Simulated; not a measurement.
## C(111) with Li on 50 % of the top atoms and H on the rest: bands and core levels

What would XPS and angle-resolved spectra of C(111) with Li on 50 % of the top atoms and H on the rest look like?

Calculated with an electronic-structure code; DFT, PBE, plane-wave PAW, scalar-relativistic; PAW set soft_1.

## Step 1: Starting point

The cell holds 32 atoms: 2 Li, 6 H and 24 C. Cell: a = 5.044 Å, b = 5.044 Å, c = 21.734 Å, α = 90.0°, β = 90.0°, γ = 60.0°. It derives from C. How the cell was made: terminated face; group: Li; share of top atoms: 0.5; rest: H; oxygen in back bonds: 0; lower face: H. Regions: ad, 4 atoms (2 Li and 2 H); L1, 4 atoms (4 C); L2, 4 atoms (4 C); L3, 4 atoms (4 C); mid, 4 atoms (4 C); rest, 12 atoms (8 C and 4 H). Vacuum lies along c.

## Step 2: Relaxing the atoms

The cut or typed positions aren't at rest, and spectra shift with geometry, so the relaxation comes first. 12 atoms are held to stand for the bulk. A dipole correction cancels the field between unlike faces.

Contents of input.yaml:

```yaml
crystal:
  lattice:
    - [5.044499777, 0.0, 0.0]
    - [2.5222498885, 4.3686649563, 0.0]
    - [0.0, 0.0, 21.7336689229]
  atoms:
    - { symbol: Li, position: [0.0, 0.0, 0.677919084] }
    - { symbol: Li, position: [0.5, 0.0, 0.677919084] }
    - { symbol: H, position: [0.0, 0.5, 0.633287871] }
    - { symbol: H, position: [0.5, 0.5, 0.633287871] }
    - { symbol: C, position: [0.0, 0.0, 0.58635608] }
    - { symbol: C, position: [0.5, 0.0, 0.58635608] }
    - { symbol: C, position: [0.0, 0.5, 0.58635608] }
    - { symbol: C, position: [0.5, 0.5, 0.58635608] }
    - { symbol: C, position: [0.833333333, 0.333333333, 0.562666932] }
    - { symbol: C, position: [0.333333333, 0.333333333, 0.562666932] }
    - { symbol: C, position: [0.833333333, 0.833333333, 0.562666932] }
    - { symbol: C, position: [0.333333333, 0.833333333, 0.562666932] }
    - { symbol: C, position: [0.833333333, 0.333333333, 0.491599488] }
    - { symbol: C, position: [0.333333333, 0.333333333, 0.491599488] }
    - { symbol: C, position: [0.833333333, 0.833333333, 0.491599488] }
    - { symbol: C, position: [0.333333333, 0.833333333, 0.491599488] }
    - { symbol: C, position: [0.166666667, 0.166666667, 0.46791034] }
    - { symbol: C, position: [0.666666667, 0.166666667, 0.46791034] }
    - { symbol: C, position: [0.166666667, 0.666666667, 0.46791034] }
    - { symbol: C, position: [0.666666667, 0.666666667, 0.46791034] }
    - { symbol: C, position: [0.166666667, 0.166666667, 0.396842895] }
    - { symbol: C, position: [0.666666667, 0.166666667, 0.396842895] }
    - { symbol: C, position: [0.166666667, 0.666666667, 0.396842895] }
    - { symbol: C, position: [0.666666667, 0.666666667, 0.396842895] }
    - { symbol: C, position: [0.0, 0.0, 0.373153747] }
    - { symbol: C, position: [0.5, 0.0, 0.373153747] }
    - { symbol: C, position: [0.0, 0.5, 0.373153747] }
    - { symbol: C, position: [0.5, 0.5, 0.373153747] }
    - { symbol: H, position: [0.0, 0.0, 0.322080916] }
    - { symbol: H, position: [0.5, 0.0, 0.322080916] }
    - { symbol: H, position: [0.0, 0.5, 0.322080916] }
    - { symbol: H, position: [0.5, 0.5, 0.322080916] }
kpoints:
  mp_grid: { grid: [6, 6, 1] }
scf:
  occupations: { method: fermi_dirac, width: 0.02 }
  n_extra_bands: 23
hamiltonian:
  xc: pbe
  pseudopotentials: { kind: paw, paw: { folder: soft_1 } }
output:
  forces: true
  write_potential: true
  volumetric_format: []
efield:
  axis: 3
  dipole_correction: true
relax:
  f_tol: 0.03
  max_steps: 70
  constraints: [{ sites: [20, 21, 22, 23, 24, 25, 26, 27, 28, 29, 30, 31] }]
```

The run is started by

```
> dft run input.yaml --threads 4 --pin off --max-ram 11264MiB --backend cpu --events-out ev --progress --plain --runs-dir out
```

Numbers of over 12 decimals in the logs are rounded to 6 here.

The program printed:

```text
scf.n_extra_bands = 23 over 54 filled bands (N_el = 108.0): the run solves 77 bands
Engine: dft, x86_64-unknown-linux-gnu
Pseudopotentials: kind: paw
Pseudopotential: Li, paw, valence charge 3, recommended cutoff 420 eV (normal), soft_1/Li.paw
Pseudopotential: H, paw, valence charge 1, recommended cutoff 420 eV (normal), soft_1/H.paw
Pseudopotential: C, paw, valence charge 4, recommended cutoff 420 eV (normal), soft_1/C.paw
Functional definition: PBE
  parameter kappa = 0.804
  parameter beta = 0.066725
  exchange = pbe_x(kappa = kappa, mu = beta*pi^2/3)
  correlation = pbe_c(beta = beta)
Crystal: 32 atoms, lattice volume = 478.961 Å³
Basis set: ecut = 420 eV, 9439 PW (Γ), exchange–correlation on 72×72×300 points (8 copies of the dense FFT grid, shifted against one another)
Bands: 77, of which v1, the nominal top of the filled ones, is band 54 counted from 1 (53 counted from 0)
Symmetry: 4 space group operations
Space group: Pm (ITA 6), of the structure as read, at distance tolerance 7.8e-5 Å
k-points: 13 of 36 (time reversal used)
Non-local potential: Li, projectors of the file, l = 0: 3, l = 1: 2, l = 2: 1
Non-local potential: H, projectors of the file, l = 0: 2, l = 1: 1
Non-local potential: C, projectors of the file, l = 0: 2, l = 1: 2, l = 2: 1
PAW form: soft (Blöchl's): semilocal exchange-correlation on the pseudo side does not see the compensation charge
PAW one-centre angular grid: Li, 110 points (default); XC on 96 Gauss nodes
PAW one-centre angular grid: H, 110 points (default); XC on 64 Gauss nodes
PAW one-centre angular grid: C, 110 points (default); XC on 64 Gauss nodes
Initial density: superposition of atomic densities (neutral atoms: chi_scale 0, normalization atom)
Initial wavefunctions: pseudopotential atomic-orbital guess
Functional: x = pbe(κ = 0.804, μ = 0.219515), c = pbe(β = 0.066725)
SCF iter   1: F=—  HF=-6537.321108 eV  |F-HF|=—  |Δ(HF+E_count)|=         —  Δρ=8.84e-2  dr2=4.91e1  ethr=3.10e-3  p=-0.000 e·Å  D=-1.46e-8 V/Å  ΔV_dip=0.00 eV  dr2_dipole=1.07e0  V_vac-E_F(+/−)=7.70/7.70 eV  ⟨swp⟩=10.9  Hψ=6862  notcnv=0  defer=82
efield: sawtooth ramp at fractional position 0.9500 (placed from the atoms, in the widest stretch of the axis that holds none; the zero of the levels goes with the place), width 0.1000; the density the first Hamiltonian is built on has a dipole p = -0.000 e·Å; the dipole correction subtracts the counter field D = -1.46e-8 V/Å, which shifts the + side's vacuum level by +0.00 eV against the − side's; the planar-averaged density in the ramp window peaks in size at 2.8e-5 e/Å³
preconditioner: auto → Resta (q_TF=auto, 2.129 Å⁻¹)  ε∞=2.2  [insulator: Δε(μ)=4.475 eV  Ē_g=16.041 eV  σ=0.020 eV  W_gap=1.00  n_scr=80 (ndim 8)  ℏωp=17.3 eV  f_vac=0.509  D(μ)=0.00/eV (n_scr^D=0)  ε∞_Penn≈2.2  vacuum switching on, ρ_ref=1.9e-2 e/Å³]
SCF iter   2: F=—  HF=-6526.727570 eV  |F-HF|=—  |Δ(HF+E_count)|=    1.06e1  Δρ=4.08e-2  dr2=8.17e1  ethr=3.10e-3  p=0.858 e·Å  D=3.24e-1 V/Å  ΔV_dip=-7.05 eV  dr2_dipole=4.81e1  V_vac-E_F(+/−)=-0.14/6.90 eV  ⟨swp⟩=10.9  Hψ=4567  notcnv=0  defer=239  recentre
preconditioner: auto → LDOS  [insulator: Δε(μ)=0.054 eV  Ē_g=14.293 eV  σ=0.020 eV  W_gap=0.58  n_scr=80 (ndim 8)  ℏωp=17.3 eV  f_vac=0.541  D(μ)=6.26/eV (n_scr^D=28)  ε∞_Penn≈2.5  β→1.0]
SCF iter   3: F=—  HF=-6527.339306 eV  |F-HF|=—  |Δ(HF+E_count)|=   6.12e-1  Δρ=5.12e-2  dr2=2.22e1  ethr=3.10e-3  p=-0.035 e·Å  D=-1.33e-2 V/Å  ΔV_dip=0.29 eV  dr2_dipole=1.30e0  V_vac-E_F(+/−)=6.00/5.71 eV  ⟨swp⟩=7.5  Hψ=2545  notcnv=0  defer=206
SCF iter   4: F=—  HF=-6525.241571 eV  |F-HF|=—  |Δ(HF+E_count)|=    2.10e0  Δρ=3.67e-2  dr2=8.54e1  ethr=3.10e-3  p=-0.521 e·Å  D=-1.97e-1 V/Å  ΔV_dip=4.28 eV  dr2_dipole=4.61e1  V_vac-E_F(+/−)=3.61/-0.66 eV  ⟨swp⟩=7.7  Hψ=2929  notcnv=0  defer=229  recentre
SCF iter   5: F=—  HF=-6521.528913 eV  |F-HF|=—  |Δ(HF+E_count)|=    3.71e0  Δρ=6.58e-3  dr2=3.71e-1  ethr=3.10e-3  p=-0.007 e·Å  D=-2.77e-3 V/Å  ΔV_dip=0.06 eV  dr2_dipole=8.66e-2  V_vac-E_F(+/−)=3.61/3.56 eV  ⟨swp⟩=6.7  Hψ=2164  notcnv=0  defer=202
SCF iter   6: F=—  HF=-6521.525394 eV  |F-HF|=—  |Δ(HF+E_count)|=   3.52e-3  Δρ=3.08e-3  dr2=1.39e-1  ethr=3.43e-4  p=0.024 e·Å  D=9.18e-3 V/Å  ΔV_dip=-0.20 eV  dr2_dipole=2.84e-2  V_vac-E_F(+/−)=3.12/3.33 eV  ⟨swp⟩=6.5  Hψ=1635  notcnv=0  defer=213
SCF iter   7: F=—  HF=-6521.523343 eV  |F-HF|=—  |Δ(HF+E_count)|=   2.05e-3  Δρ=1.20e-3  dr2=8.32e-3  ethr=1.29e-4  p=0.012 e·Å  D=4.39e-3 V/Å  ΔV_dip=-0.10 eV  dr2_dipole=1.40e-4  V_vac-E_F(+/−)=3.09/3.19 eV  ⟨swp⟩=6.2  Hψ=1169  notcnv=0  defer=212
SCF iter   8: F=—  HF=-6521.523226 eV  |F-HF|=—  |Δ(HF+E_count)|=   1.17e-4  Δρ=4.51e-4  dr2=3.88e-3  ethr=7.71e-6  p=0.021 e·Å  D=7.97e-3 V/Å  ΔV_dip=-0.17 eV  dr2_dipole=9.58e-4  V_vac-E_F(+/−)=3.05/3.23 eV  ⟨swp⟩=5.4  Hψ=1761  notcnv=0  defer=211
SCF iter   9: F=—  HF=-6521.523304 eV  |F-HF|=—  |Δ(HF+E_count)|=   7.79e-5  Δρ=1.89e-4  dr2=3.65e-4  ethr=3.60e-6  p=0.036 e·Å  D=1.36e-2 V/Å  ΔV_dip=-0.30 eV  dr2_dipole=1.01e-4  V_vac-E_F(+/−)=3.01/3.31 eV  ⟨swp⟩=6.3  Hψ=1508  notcnv=0  defer=215
SCF iter  10: F=—  HF=-6521.523267 eV  |F-HF|=—  |Δ(HF+E_count)|=   3.73e-5  Δρ=6.26e-5  dr2=8.02e-5  ethr=3.38e-7  p=0.035 e·Å  D=1.31e-2 V/Å  ΔV_dip=-0.29 eV  dr2_dipole=8.02e-6  V_vac-E_F(+/−)=3.01/3.29 eV  ⟨swp⟩=2.4  Hψ=1623  notcnv=0  defer=210
SCF iter  11: F=—  HF=-6521.523271 eV  |F-HF|=—  |Δ(HF+E_count)|=   4.49e-6  Δρ=3.25e-5  dr2=3.24e-5  ethr=2.08e-8  p=0.035 e·Å  D=1.31e-2 V/Å  ΔV_dip=-0.28 eV  dr2_dipole=5.32e-6  V_vac-E_F(+/−)=3.00/3.28 eV  ⟨swp⟩=12.9  Hψ=9093  notcnv=0
SCF iter  12: F=-6521.523273 eV  HF=-6521.523275 eV  |F-HF|=2.09e-6  |Δ(HF+E_count)|=   3.76e-6  Δρ=1.90e-5  dr2=3.32e-6  ethr=2.08e-8  p=0.033 e·Å  D=1.25e-2 V/Å  ΔV_dip=-0.27 eV  dr2_dipole=7.15e-9  V_vac-E_F(+/−)=2.99/3.27 eV  ⟨swp⟩=12.5  Hψ=8799  notcnv=0
WARN: efield: at this solve's end the planar-averaged density reaches 3.34e-5 e/Å³ inside the ramp window [0.9040, 0.0960] (bound 1e-5 e/Å³); the window's nearer edge stands 4.91 Å from this solve's nearest atom along the axis. Its work functions, free energy, forces, stress, dipole, levels and responses can be off, and this figure does not tell by how much. A short vacuum, a low `basis.ecutwfc` or `basis.ecutrho_ratio` and negative occupations (`scf.occupations.method`) can put density there. See the manual's quickstart, § The vacuum guard
SCF 1 converged in 12 iterations: F = -6521.523273 eV  dr2 = 3.32e-6
[...]
SCF iter   8: F=-6522.216665 eV  HF=-6522.216665 eV  |F-HF|=2.04e-8  |Δ(HF+E_count)|=   2.51e-7  Δρ=3.10e-6  dr2=3.27e-8  ethr=9.26e-11  p=-0.001 e·Å  D=-3.47e-4 V/Å  ΔV_dip=0.01 eV  dr2_dipole=3.73e-13  V_vac-E_F(+/−)=2.95/2.94 eV  ⟨swp⟩=10.0  Hψ=6971  notcnv=0
WARN: efield: at this solve's end the planar-averaged density reaches 2.27e-5 e/Å³ inside the ramp window [0.9040, 0.0960] (bound 1e-5 e/Å³); by the running means of the window's planes the mean density over a ramp is at most 2.21e-5 e/Å³, which is held to the bound (the quickstart, § The vacuum guard, A window that rings); the window's nearer edge stands 4.91 Å from this solve's nearest atom along the axis. Its work [...]
SCF 14 converged in 8 iterations: F = -6522.216665 eV  dr2 = 3.27e-8
relax step  14: F+E_penalty+E_count = -6522.21666499 eV  Δ(F+E_penalty+E_count) = -1.386e-3 eV  max|allowed force component| = 1.411e-2 eV/Å  Δτ_max = 0.0257 Å  (8 SCF iters, accepted)
NSCF: frozen V_eff on 13 k-points
the band table was solved once a step of the walk had ended and its energy, with any forces and stress, was formed, with the checks that follow a solve (7448 applications of the Hamiltonian). They found nothing against the state; the energy, forces and stress were not computed again (output.eigenvalues in the input reference)
WARN: The output density's exchange-correlation potential varies sharply where the density is thin. Do not read a vacuum level from v_tot or v_xc, or from such a field of the output density. On a cell that repeats whose density bears no net charge and no dipole along the vacuum's axis use v_es (v_loc + v_h of the components); under efield.dipole_correction with no amplitude use v_es + v_field, which holds any externa [...]
SCF converged after 8 iterations
Free energy (F): -6522.216665 eV
Harris-Foulkes:  -6522.216665 eV  (|F-HF|=2.04e-8)
Internal energy: -6522.216665 eV  (E = F + TS)
E sigma→0 (E₀):  -6522.216665 eV
Entropy (-TS):   -0.000000 eV (-0.000 meV/atom)
Fermi energy:    2.271822 eV
Dipole field:    D = -0.000346 V/Å  (p = -0.000916 e·Å, saw-weighted, corrected)
Work function:   Φ+ = 2.9481 eV   Φ− = 2.9408 eV
Levels:          The Fermi level and band energies are counted from a zero that moves with the ramp; work functions are not
Vacuum region:   at the solve's end the planar-averaged density reaches 2.27e-5 e/Å³ inside the ramp window [0.9040, 0.0960] (bound 1e-5 e/Å³); by the running means of the window's planes the mean density over a ramp is at most 2.21e-5 e/Å³, which is held to the bound (the quickstart, § The vacuum guard, A window that rings)
--- Per-component energies (eV) ---
  E_band       = -846.694781
  E_kinetic    = 2262.498711
  E_local      = -80040.259445  (includes V_loc(G=0)·N_el)
  E_nonlocal   = 515.882871
  E_hartree    = 39069.846417
  E_xc         = -1212.853767
  E_vxc        = -1501.203047  (∫ρ·V_xc dr)
  E_paw        = -2450.460378  (= ΣΔE_a)
  E_vpaw       = -223.289609  (= ΣTr[D̂ρ^β])
  E_aug_tail   = -0.005334  (compensation charges beyond the density's cutoff)
  E_efield     = 0.000000  (sawtooth field / dipole correction)
  E_vefield    = -0.010094  (∫n·V_field dr)
  E_ewald      = 35333.134259
  E_smearing   = -0.000000  (= −TS)
  E_closure    = -0.000000  (closes the sum)
  Σ components = -6522.216665   (vs F -6522.216665, Δ=0.00e0)
--- Forces (eV/Å), atoms counted from 1 ---
  atom   1  Li     0.00000000    -0.00438365     0.00851464
  atom   2  Li     0.00000000    -0.00438365     0.00851464
  atom   3  H     -0.00000000    -0.00195747    -0.00328956
  atom   4  H     -0.00000000    -0.00195747    -0.00328956
  atom   5  C     -0.00000000     0.00464385    -0.00305858
  atom   6  C     -0.00000000     0.00464385    -0.00305858
  atom   7  C     -0.00000000    -0.00051175     0.00924120
  atom   8  C     -0.00000000    -0.00051175     0.00924120
  atom   9  C      0.00000000     0.00458183    -0.00269095
  atom  10  C      0.00000000     0.00458183    -0.00269095
  atom  11  C      0.00000000     0.00004477    -0.01411463
  atom  12  C      0.00000000     0.00004477    -0.01411463
  atom  13  C     -0.00000000    -0.01002222    -0.00834142
  atom  14  C     -0.00000000    -0.01002222    -0.00834142
  atom  15  C      0.00000000     0.00582341    -0.00118456
  atom  16  C      0.00000000     0.00582341    -0.00118456
  atom  17  C      0.00000000     0.00235176     0.00522956
  atom  18  C      0.00000000     0.00235176     0.00522956
  atom  19  C     -0.00000000    -0.00190022     0.00689510
  atom  20  C     -0.00000000    -0.00190022     0.00689510
  atom  21  C     -0.00000000     0.02824996    -0.89312974
  atom  22  C     -0.00000000     0.02824996    -0.89312974
  atom  23  C      0.00000000    -0.02536580    -0.97951935
  atom  24  C      0.00000000    -0.02536580    -0.97951935
  atom  25  C      0.00000000     0.00197075     0.82268270
  atom  26  C      0.00000000     0.00197075     0.82268270
  atom  27  C     -0.00000000    -0.00315211     0.79358049
  atom  28  C     -0.00000000    -0.00315211     0.79358049
  atom  29  H      0.00000000     0.00086298     0.13084106
  atom  30  H      0.00000000     0.00086298     0.13084106
  atom  31  H      0.00000000    -0.00130782     0.12828759
  atom  32  H      0.00000000    -0.00130782     0.12828759
  max |Σ_I F_I| component: 1.43e-4 eV/Å
--- Band table (eV; the first three rows and the last of 13) ---
  k-point 0: bands = [... 50 lower, 1.1819, 1.6207, 1.6346, 1.8061, 2.5142, 4.4293, 4.7080, 5.0362, ... 19 higher]
  k-point 1: bands = [... 50 lower, 0.8861, 1.3418, 1.3737, 1.8489, 2.6079, 4.5957, 4.6734, 5.2011, ... 19 higher]
  k-point 2: bands = [... 50 lower, -0.3851, 0.7168, 1.6602, 1.9134, 2.8003, 4.6067, 4.6735, 5.0875, ... 19 higher]
  k-point 12: bands = [... 50 lower, -0.4693, -0.0813, 1.8014, 1.9561, 3.1047, 3.7670, 5.0641, 5.5746, ... 19 higher]
--- Relaxed structure (14 steps of the walk, 13 accepted, 0 SCFs on fresh bases) ---
  F+E_penalty+E_count = -6522.21666499 eV   max|allowed force component| = 1.411e-2 eV/Å
  atoms:
    - { symbol: Li, position: [0.094738, -0.189476, 0.672036] }
    - { symbol: Li, position: [0.594738, -0.189476, 0.672036] }
    - { symbol: H, position: [0.00967633, 0.480647, 0.637264] }
    - { symbol: H, position: [0.509676, 0.480647, 0.637264] }
    - { symbol: C, position: [0.00018917, -0.000378341, 0.585306] }
    - { symbol: C, position: [0.500189, -0.000378341, 0.585306] }
    - { symbol: C, position: [-5.869125954738319e-6, 0.500012, 0.584960] }
    - { symbol: C, position: [0.499994, 0.500012, 0.584960] }
    - { symbol: C, position: [0.835399, 0.329202, 0.564041] }
    - { symbol: C, position: [0.335399, 0.329202, 0.564041] }
    - { symbol: C, position: [0.831741, 0.836518, 0.564360] }
    - { symbol: C, position: [0.331741, 0.836518, 0.564360] }
    - { symbol: C, position: [0.833161, 0.333678, 0.491598] }
    - { symbol: C, position: [0.333161, 0.333678, 0.491598] }
    - { symbol: C, position: [0.833441, 0.833118, 0.491221] }
    - { symbol: C, position: [0.333441, 0.833118, 0.491221] }
    - { symbol: C, position: [0.166725, 0.166550, 0.468256] }
    - { symbol: C, position: [0.666725, 0.166550, 0.468256] }
    - { symbol: C, position: [0.166591, 0.666818, 0.468115] }
    - { symbol: C, position: [0.666591, 0.666818, 0.468115] }
    - { symbol: C, position: [0.1666666665, 0.166666667, 0.396843] }
    - { symbol: C, position: [0.666667, 0.166666667, 0.396843] }
    - { symbol: C, position: [0.1666666665, 0.666666667, 0.396843] }
    - { symbol: C, position: [0.666667, 0.666666667, 0.396843] }
    - { symbol: C, position: [0.0, 0.0, 0.373154] }
    - { symbol: C, position: [0.5, 0.0, 0.373154] }
    - { symbol: C, position: [0.0, 0.5, 0.373154] }
    - { symbol: C, position: [0.5, 0.5, 0.373154] }
    - { symbol: H, position: [0.0, 0.0, 0.322081] }
    - { symbol: H, position: [0.5, 0.0, 0.322081] }
    - { symbol: H, position: [0.0, 0.5, 0.322081] }
    - { symbol: H, position: [0.5, 0.5, 0.322081] }
```

Wall time 4.6 min (4 threads of Intel Xeon at 2.50GHz (Skylake/Cascade Lake), shared host); peak memory 1.2 GiB.

Relaxation path:

| step | energy less that of the first step (eV) | largest force component (eV/Å) |
| --- | --- | --- |
| 1 | 0.0000 | 4.8121 |
| 2 | -0.4930 | 1.4400 |
| 3 | -0.6188 | 0.1797 |
| 4 | -0.6216 | 0.0681 |
| 5 | -0.6239 | 0.0371 |
| 6 | -0.6275 | 0.0465 |
| 7 | -0.6332 | 0.0552 |
| 8 | -0.6411 | 0.0598 |
| 9 | -0.6504 | 0.0644 |
| 10 | -0.6599 | 0.0696 |
| 11 | -0.6835 | 0.0582 |
| 12 | -0.6920 | 0.0756 |
| 13 | -0.6403 | 0.6155 |
| 14 | -0.6934 | 0.0141 |

Relaxation step 13 was tried and not accepted.

The run keeps the 4 symmetry operations that it works with, so distortions that break them were not tested.

The atoms that moved most (Å):

| atom | dx | dy | dz | length |
| --- | --- | --- | --- | --- |
| Li1 | 0.000 | -0.828 | -0.128 | 0.838 |
| Li2 | 0.000 | -0.828 | -0.128 | 0.838 |
| H3 | 0.000 | -0.085 | 0.086 | 0.121 |
| H4 | 0.000 | -0.085 | 0.086 | 0.121 |
| C11 | 0.000 | 0.014 | 0.037 | 0.039 |
| C12 | 0.000 | 0.014 | 0.037 | 0.039 |
| C9 | 0.000 | -0.018 | 0.030 | 0.035 |
| C10 | 0.000 | -0.018 | 0.030 | 0.035 |

Final coordinates:

```cif
data_structure
_symmetry_space_group_name_H-M 'P 1'
_symmetry_Int_Tables_number 1
_cell_length_a 5.0445
_cell_length_b 5.0445
_cell_length_c 21.7337
_cell_angle_alpha 90.000
_cell_angle_beta 90.000
_cell_angle_gamma 60.000
_cell_volume 478.96
loop_
_atom_site_label
_atom_site_type_symbol
_atom_site_fract_x
_atom_site_fract_y
_atom_site_fract_z
_atom_site_occupancy
Li1 Li 0.09474 0.81052 0.67204 1
Li2 Li 0.59474 0.81052 0.67204 1
H3 H 0.00968 0.48065 0.63726 1
H4 H 0.50968 0.48065 0.63726 1
C5 C 0.00019 0.99962 0.58531 1
C6 C 0.50019 0.99962 0.58531 1
C7 C 0.99999 0.50001 0.58496 1
C8 C 0.49999 0.50001 0.58496 1
C9 C 0.83540 0.32920 0.56404 1
C10 C 0.33540 0.32920 0.56404 1
C11 C 0.83174 0.83652 0.56436 1
C12 C 0.33174 0.83652 0.56436 1
C13 C 0.83316 0.33368 0.49160 1
C14 C 0.33316 0.33368 0.49160 1
C15 C 0.83344 0.83312 0.49122 1
C16 C 0.33344 0.83312 0.49122 1
C17 C 0.16673 0.16655 0.46826 1
C18 C 0.66673 0.16655 0.46826 1
C19 C 0.16659 0.66682 0.46811 1
C20 C 0.66659 0.66682 0.46811 1
C21 C 0.16667 0.16667 0.39684 1
C22 C 0.66667 0.16667 0.39684 1
C23 C 0.16667 0.66667 0.39684 1
C24 C 0.66667 0.66667 0.39684 1
C25 C 0.00000 0.00000 0.37315 1
C26 C 0.50000 0.00000 0.37315 1
C27 C 0.00000 0.50000 0.37315 1
C28 C 0.50000 0.50000 0.37315 1
H29 H 0.00000 0.00000 0.32208 1
H30 H 0.50000 0.00000 0.32208 1
H31 H 0.00000 0.50000 0.32208 1
H32 H 0.50000 0.50000 0.32208 1
```

This step gave:

- free energy: -6522.2167 eV
- Fermi energy: 2.272 eV
- symmetry operations: 4
- gap on the k-mesh: 0.5008 eV
- ionisation potential, upper face: 3.206 eV
- upper vacuum level less the lowest empty level (Kohn–Sham affinity): 2.705 eV
- ionisation potential, lower face: 3.199 eV

The relaxation ends 22 meV an atom lower, with a largest force component of 0.014 eV/Å on the free atoms.

(Continued in part 2 of 4.)

[Logs are printed without paths, hosts, clocks, repeated set-up lines and the standing remarks that a program may print on its own settings, such as how far it seeks lower states.]

[Hosts, paths, dates, database ids (printed as entryN), source tags and the programs' standing remarks are cut or masked in the printed files.]

[Maps of the electrostatic potential energy from the program leave out the sawtooth potential of an applied field or a dipole correction, so their vacuum need not be flat; work functions include it.]
